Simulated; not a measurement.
## Computed properties of LiAg

```xyz
2
Lattice="2.8781 0.0000 0.0000 0.0000 2.8781 0.0000 0.0000 0.0000 3.4587" Properties=species:S:1:pos:R:3 pbc="T T T"
Ag    0.0000    0.0000    0.0000
Li    1.4391    1.4391    1.7294
```

Atoms are numbered in the order listed.

The cell was built from the L10 type and relaxed in the same program, and has space group P4/mmm; it needn't be a known or the stable phase.

Methods: DFT, LDA, all-electron LAPW, scalar-relativistic; DFT, LDA, PAW with the program's default frozen-core files, scalar-relativistic.

For LAPW: a Γ-centred 14×14×11 k mesh, Fermi–Dirac smearing of 0.08 eV, basis error target 0.5 meV/atom, no spin polarisation. PAW takes a cutoff of 420 eV at this cell (files made with PBE, cores remade for this functional). The runs share mesh, smearing and spin set-up. Values come from LAPW unless marked.

```yaml
Band_gap: "none: bands cross the Fermi level, a metal"
Density_of_states_at_the_Fermi_level_0.2_eV_bin: 0.57 states/eV per cell
Löwdin_charges_with_0.20_e_of_the_cell_spilling_out_of_the_atomic_basis_so_their_sizes_and_signs_hang_on_that_basis: Ag1 -0.03, Li2 0.23 e
Bader_charges_from_the_PAW_run: Ag1 -0.81, Li2 +0.81 e
Volume_per_atom: 14.33 Å³
Pressure_at_this_cell: 0.00 GPa
```

Run times: of two timed runs behind this (inputs of 2 atoms), the shorter took 35 s of wall time and the longer 80 s, on one thread of Intel Xeon at 2.5 GHz (Skylake/Cascade Lake). Launch command: `dft run input.yaml --threads 1 --pin off --max-ram 2048MiB --backend cpu --events-out ev --progress --plain --runs-dir out`. The hosts were shared, and the program was a development build.
